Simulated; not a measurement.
# HgSe: the cost of one run

All numbers below are computed with an electronic-structure code (DFT, plane waves, PAW, no spin polarisation).

## Step 1: The system as given

The cell holds 16 atoms (Hg8Se8): a = 8.116 Å, b = 8.116 Å, c = 8.116 Å, α = 60.00°, β = 60.00°, γ = 60.00°.

As a file:

```xyz
16
Lattice="0.0000 5.7386 5.7386 5.7386 0.0000 5.7386 5.7386 5.7386 0.0000" Properties=species:S:1:pos:R:3 pbc="T T T"
Hg    0.0000    0.0000    0.0000
Se    2.8693    2.8693    2.8693
Hg    2.8693    2.8693    0.0000
Se    5.7386    5.7386    2.8693
Hg    2.8693    0.0000    2.8693
Se    5.7386    2.8693    5.7386
Hg    5.7386    2.8693    2.8693
Se    8.6080    5.7386    5.7386
Hg    0.0000    2.8693    2.8693
Se    2.8693    5.7386    5.7386
Hg    2.8693    5.7386    2.8693
Se    5.7386    8.6080    5.7386
Hg    2.8693    2.8693    5.7386
Se    5.7386    5.7386    8.6080
Hg    5.7386    5.7386    5.7386
Se    8.6080    8.6080    8.6080
```

## Step 2: Run 1: PBEsol

input.yaml reads:

```yaml
crystal:
  lattice:
    - [0.0, 5.7386333928, 5.7386333928]
    - [5.7386333928, 0.0, 5.7386333928]
    - [5.7386333928, 5.7386333928, 0.0]
  atoms:
    - { symbol: Hg, position: [0.0, 0.0, 0.0] }
    - { symbol: Se, position: [0.25, 0.25, 0.25] }
    - { symbol: Hg, position: [0.0, 0.0, 0.5] }
    - { symbol: Se, position: [0.25, 0.25, 0.75] }
    - { symbol: Hg, position: [0.0, 0.5, 0.0] }
    - { symbol: Se, position: [0.25, 0.75, 0.25] }
    - { symbol: Hg, position: [0.0, 0.5, 0.5] }
    - { symbol: Se, position: [0.25, 0.75, 0.75] }
    - { symbol: Hg, position: [0.5, 0.0, 0.0] }
    - { symbol: Se, position: [0.75, 0.25, 0.25] }
    - { symbol: Hg, position: [0.5, 0.0, 0.5] }
    - { symbol: Se, position: [0.75, 0.25, 0.75] }
    - { symbol: Hg, position: [0.5, 0.5, 0.0] }
    - { symbol: Se, position: [0.75, 0.75, 0.25] }
    - { symbol: Hg, position: [0.5, 0.5, 0.5] }
    - { symbol: Se, position: [0.75, 0.75, 0.75] }
kpoints:
  mp_grid: { grid: [2, 2, 2] }
hamiltonian:
  xc: pbesol
scf:
  occupations: { method: fermi_dirac, width: 0.02 }
md:
  ensemble: nvt_nose_hoover
  temperature: 200
  timestep: 2.0
  n_steps: 20
  initial_velocities: maxwell_boltzmann
  seed: 6886
```

Run with:

```console
> dft run input.yaml --threads 4 --pin off --max-ram 3686MiB --backend cpu --events-out ev --progress --plain --runs-dir out
```

What time and memory should one allow on 4 threads of Arm Neoverse N1, shared host?

About 3.7 min, with a peak of 1.9 GiB.
